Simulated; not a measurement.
The cell below belongs to a search over invented structures; it isn't taken from experiment.

Input and command of a plane-wave DFT calculation:

```yaml
crystal:
  lattice:
    - [-1.4756382892, 1.4756382892, 6.4635783283]
    - [1.4756382892, -1.4756382892, 6.4635783283]
    - [1.4756382892, 1.4756382892, -6.4635783283]
  atoms:
    - { symbol: Ti, position: [0.5, 0.5, 0.0] }
    - { symbol: Si, position: [0.8344182161, 0.8344182161, 0.0] }
    - { symbol: Si, position: [0.1655817839, 0.1655817839, 0.0] }
    - { symbol: "N", position: [0.0, 0.0, 0.0] }
    - { symbol: "N", position: [0.6727256966, 0.6727256966, 0.0] }
    - { symbol: "N", position: [0.3272743034, 0.3272743034, 0.0] }
basis:
  ecutwfc: 420
kpoints:
  mp_grid: { grid: [18, 18, 18] }
hamiltonian:
  xc: pbe
scf:
  occupations: { method: gaussian, width: 0.1 }
output:
  forces: true
  stress: true
  eigenvalues: true
  write_density: true
  write_potential: true
  elf: true
  volumetric_format: npy
relax:
  adjacent_minimum: "off"
  f_tol: 0.01
  max_steps: 80
  cell: { stress_tol: 0.05 }
```

```bash
dft run input.yaml --threads 1 --pin off --max-ram 2560MiB --backend cpu --events-out ev --progress --plain --runs-dir out
```

Processor: Intel(R) Xeon(R) 6975P-C (Granite Rapids), 1 thread, on a host shared with other jobs.

Task: How long does it run, and how much memory does it take?

Result: About 2.8 min, peak memory 0.81 GiB. It solves 24 bands at 480 k points (after reduction by symmetry) with about 1081 plane waves (on the last cell), in 53 SCF iterations over 8 ionic steps.
